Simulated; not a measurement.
Elements on the sites of an ideal bcc lattice, at a guessed lattice constant:

```yaml
crystal:
  lattice:
    - [6.83705, 0.00000, 0.00000]
    - [0.00000, 6.83705, 0.00000]
    - [0.00000, 0.00000, 6.83705]
  atoms:
    - { symbol: Al, position: [0.00000, 0.50000, 0.00000] }
    - { symbol: Al, position: [0.25000, 0.25000, 0.25000] }
    - { symbol: Al, position: [0.00000, 0.50000, 0.50000] }
    - { symbol: Al, position: [0.75000, 0.75000, 0.25000] }
    - { symbol: Cu, position: [0.00000, 0.00000, 0.00000] }
    - { symbol: Cu, position: [0.50000, 0.00000, 0.00000] }
    - { symbol: Cu, position: [0.25000, 0.25000, 0.75000] }
    - { symbol: Cu, position: [0.25000, 0.75000, 0.75000] }
    - { symbol: Zr, position: [0.50000, 0.00000, 0.50000] }
    - { symbol: Zr, position: [0.75000, 0.25000, 0.25000] }
    - { symbol: Zr, position: [0.25000, 0.75000, 0.25000] }
    - { symbol: Zr, position: [0.50000, 0.50000, 0.50000] }
    - { symbol: Sn, position: [0.00000, 0.00000, 0.50000] }
    - { symbol: Sn, position: [0.50000, 0.50000, 0.00000] }
    - { symbol: Sn, position: [0.75000, 0.25000, 0.75000] }
    - { symbol: Sn, position: [0.75000, 0.75000, 0.75000] }
```

Cell and atoms were relaxed without symmetry on coarser meshes and computed once more. The calculation used an electronic-structure code, DFT PBE, scalar-relativistic, plane waves, PAW.

Plane waves to 420 eV, a k mesh through Γ of 5×5×6 on the computed 16-atom cell and Gaussian smearing (0.10 eV); no spin polarisation.

The relaxation ran on 2×2×2 (shifted) and then 4×3×4 k points with a smearing of 0.1 eV, from sites shaken by 0.02 Å.

Q: What does the relaxation give?

A: A volume of 19.06 Å³/atom and no gap on the mesh. It lies 0.16 eV/atom below the elements' standard states (static lattices, no corrections for gases). The atoms leave their sites by 0.60 Å (root mean square) and 1.10 Å at most, and the cell stretches by up to 26.3 % at fixed volume, so the lattice hasn't survived.

```xyz
16
Lattice="6.1108 0.0459 0.4880 0.0262 8.5004 0.0551 0.4877 0.0382 5.9099" Properties=species:S:1:pos:R:3 pbc="T T T"
Al    0.9016    4.0058    5.6515
Al    1.8559    1.4553    1.2410
Al    0.3254    4.4930    2.6605
Al    4.6985    6.4151    2.1091
Cu    0.8169    0.4061    5.5166
Cu    3.8147    8.5259    0.8434
Cu    1.3188    2.3216    3.6511
Cu    1.2884    6.3748    4.3887
Zr    3.0901    8.4175    3.7295
Zr    4.9625    2.2474    2.0339
Zr    1.7549    6.6736    1.1025
Zr    3.1126    4.4924    3.7500
Sn    6.2904    8.4251    3.4037
Sn    3.0372    4.0964    0.8642
Sn    4.7908    2.1157    5.0156
Sn    4.7705    6.4507    5.2106
```

Cost: 2 runs of about 11 core-minutes in all (earlier runs that led there not counted), on Intel Xeon 6975P-C (Granite Rapids) (shared hosts).